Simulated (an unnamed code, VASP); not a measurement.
# ZrB2 in VASP and in the unnamed code

```
Zr B
1.0
     3.17130    0.00000    0.00000
    -1.58565    2.74643    0.00000
     0.00000    0.00000    3.54579
Zr B
1 2
Cartesian
  0.0000 0.0000 0.0000
  0.0000 1.8310 1.7728
  1.5857 0.9155 1.7730
```

Alike in both runs: functional PBE; k mesh 9 × 9 × 4; occupations gaussian, width 0.1 eV; no spin polarisation.

The unnamed code relaxed the structure, and its values are those at the end. VASP's run is a single point on that final structure, the one shown.

```csv
,VASP,unnamed code
version,VASP 6.6.1,unnamed code
potentials or method,"VASP PAW PBE potentials, release 64 (Zr_sv, B)","scalar-relativistic, plane waves, PAW"
plane-wave cutoff (eV),520,420
valence electrons in the cell,18,18
```

|  | VASP | unnamed code | unnamed code less VASP |
| --- | --- | --- | --- |
| gap on the k mesh at the Fermi level (eV) | none | none | - |
| pressure (GPa) | 0.2 | 0.0 | -0.14 |

A gap of «none» marks a metal or a gap that the smearing closes. The functional is the same, so the differences come from potentials, cutoffs and numerics.

Caveats: the k mesh is coarse (spacing up to 0.44 Å⁻¹), so the values aren't converged.

How long it took:

|  | VASP | unnamed code |
| --- | --- | --- |
| wall time | not given | 50 s |
| run on | 1 core | 1 thread |
| processor | Intel Xeon Platinum 8375C (Ice Lake) | not recorded |
| launch command | `mpirun -np 1 vasp_std > vasp.out` | `dft run input.yaml --threads 1 --pin off --max-ram 2560MiB --backend cpu --events-out ev --progress --plain --runs-dir out` |

Each time is that of a single run on a host shared with other jobs, which can slow it. The unnamed code's time covers its whole relaxation, of 14 steps. The unnamed code was a development build. These times show the scale of the cost.
